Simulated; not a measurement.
# TiP (zincblende structure)

The computed numbers are results of r²SCAN, scalar-relativistic (no spin polarisation) in a plane-wave PAW code at 500 eV, Γ-centred 10×10×10 mesh, 0.05 eV Gaussian smearing. The datasets are the program's generated set soft_2.

```
Ti P
1.0
     0.00000    2.76859    2.76859
     2.76859    0.00000    2.76859
     2.76859    2.76859    0.00000
Ti P
1 1
Direct
  0.00000 0.00000 0.00000
  0.25000 0.25000 0.25000
```

This is a trial structure; measured cells of the compound in the Crystallography Open Database are in space group P63/mmc.

Cell and atoms are those of this level's equilibrium.

The cell has space group F-43m (read at 0.01 Å). In it the stress is 0.00, 0.00, 0.00, 0.00, 0.00, 0.00 GPa and the largest force component 0.000 eV/Å. Each change below starts from this cell, without further relaxation. Stress is in GPa, positive in compression, in the order xx, yy, zz, yz, xz, xy; energies are counted from the cell above and are free energies with the smearing's entropy, which match forces and stress in a metal.

Problem. What happens when atom 1 (Ti) is moved by 0.12 Å along y?

Solution. The energy changes by 72.9 meV per cell, and the force on it along the shift is -1.220 eV/Å (−F/u = 10.17 eV/Å²). Stress: 0.92, -0.02, 0.92, 0.00, 5.57, 0.00.
```tsv
atom	Fx (eV/Å)	Fy	Fz
Ti1	0.000	-1.220	0.000
P2	0.000	1.220	0.000
```
In a harmonic crystal the energy would rise by −½F·u = ½ × 10.17 × 0.12² eV = 73.2 meV, which matches.

Problem. What stress follows from an engineering strain of 1 % in zz, atoms carried along?

Solution. -0.80, -0.80, -1.13, 0.00, 0.00, 0.00 GPa; the energy changes by 1.5 meV per cell.
The change of the stress over the strain gives a clamped-atom stiffness of about 113 GPa for this component, a secant value that lies under the elastic constant in tension and over it in compression, by several per cent for each per cent of strain.
In a harmonic crystal the energy would rise by V(½Cε² − σ₀ε), with σ₀ the stress of the unstrained cell, = 1.5 meV, which matches.

Problem. All atoms and the cell are disturbed at random:
```xyz
2
Lattice="-0.0384 2.7983 2.7348 2.7602 -0.0003 2.6967 2.7994 2.7994 -0.0395" Properties=species:S:1:pos:R:3 pbc="T T T"
Ti    0.0575   -0.0333    0.0404
P     1.3228    1.4327    1.3076
```
Give the energy change, the stress and the forces.

Solution. 96.6 meV per cell; stress -0.84, -0.17, 0.30, 4.90, -0.61, 3.43 GPa.
| atom | Fx (eV/Å) | Fy | Fz |
| --- | --- | --- | --- |
| Ti1 | -1.053 | 0.087 | -0.655 |
| P2 | 1.053 | -0.087 | 0.655 |

The cell is a metal with an odd number of electrons, and spin polarisation wasn't tried.

Time and hardware: 4 timed runs behind this (r2SCAN single point; inputs of 2 atoms) took 7.7 to 35 s of wall time each, on 2 threads of Arm Neoverse V1. Launch command: `dft run input.yaml --threads 2 --pin off --max-ram 2662MiB --backend cpu --events-out ev --progress --plain --runs-dir out`. The hosts were shared, and the program was a development build.
